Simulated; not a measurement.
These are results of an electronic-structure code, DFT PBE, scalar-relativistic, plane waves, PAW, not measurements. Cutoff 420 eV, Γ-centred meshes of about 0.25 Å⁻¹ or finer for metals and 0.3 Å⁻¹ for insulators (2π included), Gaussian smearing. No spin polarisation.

All energies are static (0 K, no zero-point motion).

Compare these two cells of NbTe₂Mo₃, each relaxed at this level.

A.

```
Nb Te Mo
1.0
     3.31192    0.00000    0.00000
     0.00000    3.31192    0.00000
     0.00000    0.00000   11.44743
Nb Te Mo
1 2 3
Direct
  0.00000 0.00000 0.43226
  0.50000 0.50000 0.84010
  0.00000 0.00000 0.15988
  0.50000 0.50000 0.57099
  0.50000 0.50000 0.29903
  0.00000 0.00000 0.69774
```

B.

```
Nb Te Mo
1.0
     4.19946    0.00000    0.00000
     0.00000    4.19946    0.00000
     0.00000    0.00000    6.80685
Nb Te Mo
1 2 3
Direct
  0.00000 0.00000 0.75245
  0.50000 0.50000 0.68289
  0.00000 0.00000 0.31277
  0.50000 0.00000 0.00506
  0.00000 0.50000 0.00506
  0.50000 0.50000 0.24177
```

Task: Which is lower in energy, and by how much?

Result: A is lower, by 274 meV/atom. A has space group P4mm (No. 99), 20.9 Å³/atom and no gap on its mesh; B has space group P4mm (No. 99), 20.0 Å³/atom and no gap. Counting Te atoms around Mo and Nb (those within 1.25 times the shortest such distance or 1.15 times the sum of covalent radii; a slash parts the counts of unlike sites), A has Nb 1, Mo 1/4 and B has Nb 5, Mo 4/5. In A, around Nb lie 8 Mo at 2.79–2.83 Å, 1 Mo at 3.04 Å, 1 Te at 3.12 Å and 4 Nb at 3.31 Å; Te on its first site is surrounded by 4 Mo at 2.85 Å, 1 Mo at 3.08 Å and 4 Te at 3.31 Å; Mo on its first site has 4 Mo at 2.75 Å, 4 Nb at 2.83 Å, 1 Te at 3.08 Å, 1 Mo at 3.11 Å and 4 Mo at 3.31 Å; 3 more sites not described. In B, Nb has 4 Mo at 2.71 Å and 5 Te at 2.99–3.01 Å; around Te on its first site lie 5 Mo at 3.00–3.04 Å and 4 Nb at 3.01 Å; Mo on a site of symmetry 2mm is surrounded by 2 Mo at 2.65 Å, 2 Nb at 2.71 Å, 4 Te at 2.97–3.04 Å and 4 Mo at 2.97 Å; 2 more sites not described. Both come from trial cells of a structure search.

No dispersion correction is applied, so the spacing and binding between layers, chains or molecules are poorly described (P4mm at 20.9 Å³/atom), and this can change margins and order among such cells. Spin–orbit coupling, which can matter for Te, is left out. Trial moments fell under 0.15 μB along the way in P4mm; another start might hold them. With atoms moved at random, A came back. B had no clear such test and can be a saddle point.

Wall times, where recorded: PBE single point (2 runs, 6 atoms), 19 to 24 s each on one thread; PBE cell relaxation (2 runs, 6 atoms), 2 min each on one thread; PBE phonon run, 8 min on 3 threads. They ran on Intel Xeon 6975P-C (Granite Rapids). Launch command of the longest: `dft run input.yaml --threads 3 --pin off --max-ram 7680MiB --backend cpu --events-out ev --progress --plain --runs-dir out`. The times give a sense of scale, and aren't a controlled comparison. The hosts were shared, and the program was a development build.
